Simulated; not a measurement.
## 4 guesses for Ca₂SnO₃ and where they end

Method: DFT PBE, scalar-relativistic, plane waves, PAW. Settings: cutoff 420 eV, Γ-centred meshes spaced at most about 0.3 Å⁻¹, and about 0.25 Å⁻¹ or finer for metals (2π included), Gaussian smearing. No spin polarisation in the final relaxations.

Each guess was relaxed in cell and atoms at zero pressure, within the symmetry of its start. All energies are static (0 K, no zero-point motion). Coordination counts O atoms around Ca and Sn (those within 1.25 times the shortest such distance or 1.15 times the sum of covalent radii, 1.27 where that leaves under three; a plus sign parts nearer from farther groups; the shortest distance is added where it exceeds 1.18 times the sum of covalent radii).

```tsv
guess	made from	start group	V start (Å³/atom)	end group	V end (Å³/atom)	coordination at the end	gap on mesh (eV)	E over the lowest end (meV/atom)
1	random cell	P6/mmm	12.1	P6/mmm	27.3	Ca 3, Sn 6 from 3.6 Å	0	1039
2	random cell	P6/mmm	18.5	P6/mmm	17.6	Ca 2+3, Sn 2	0	778
3	Li2PrO3 type	Cmmm	16.2	Cmmm	16.9	Ca 1+4, Sn 6 from 2.4 Å	0.71	0
4	DyB2Rh3 type	P6/mmm	16.5	?	?	?	?	?
```

Guess 4 as it starts:

```xyz
6
Lattice="5.8006 0.0000 0.0000 -2.9003 5.0235 0.0000 0.0000 0.0000 3.4006" Properties=species:S:1:pos:R:3 pbc="T T T"
Ca    2.9003    1.6745    1.7003
Ca    0.0000    3.3490    1.7003
Sn    0.0000    0.0000    1.7003
O    -1.4502    2.5117    0.0000
O     1.4502    2.5117    0.0000
O     2.9003    0.0000    0.0000
```

Task: Fill in the missing row: what does this guess relax into, and where does it rank?

Result: It ends in space group P6/mmm (No. 191), with a = 6.057 Å, c = 3.094 Å, 16.4 Å³/atom and no gap. It lies 0.40 eV/atom over the lowest end, above guess 3 and below guess 2. Counting O atoms around Ca and Sn, this end has Ca 6, Sn 12 from 3.4 Å and the lowest (guess 3) has Ca 1+4, Sn 6 from 2.4 Å.

```cif
data_structure
_symmetry_space_group_name_H-M 'P6/mmm'
_symmetry_Int_Tables_number 191
_cell_length_a 6.0569
_cell_length_b 6.0569
_cell_length_c 3.0942
_cell_angle_alpha 90.000
_cell_angle_beta 90.000
_cell_angle_gamma 120.000
_cell_volume 98.31
loop_
_atom_site_label
_atom_site_type_symbol
_atom_site_symmetry_multiplicity
_atom_site_Wyckoff_symbol
_atom_site_fract_x
_atom_site_fract_y
_atom_site_fract_z
_atom_site_occupancy
Ca1 Ca 2 d 0.66667 0.33333 0.50000 1
Sn1 Sn 1 b 0.00000 0.00000 0.50000 1
O1 O 3 f 0.00000 0.50000 0.00000 1
```

Formation energies are uncorrected and refer to the elements' standard structures at the same level (O₂ as a molecule). The references include grey tin.

Task: Is the lowest end bound against the elements?

Result: Yes: its formation energy is −2.093 eV/atom. It lies below the elements, which doesn't yet make it stable against other compounds or structures.

Kohn–Sham gaps at this level usually fall short of measured ones. The zero gap of P6/mmm at 17.6 Å³/atom may come from the functional, which often closes small gaps. Cells relaxed within their symmetry can be saddle points. A lower structure may well exist outside this small set. Some structure types and database cells were kept out of the candidates from the start, so a known form may be missing.

Timing: 4 of the runs behind this (PBE cell relaxation; inputs of 6 atoms) needed 1.9 to 3.6 min of wall time each, on one thread of Intel Xeon at 2.5 GHz (Skylake/Cascade Lake). Launch command: `dft run input.yaml --threads 1 --pin off --max-ram 2560MiB --backend cpu --events-out ev --progress --plain --runs-dir out`. The hosts were shared, and the program was a development build.
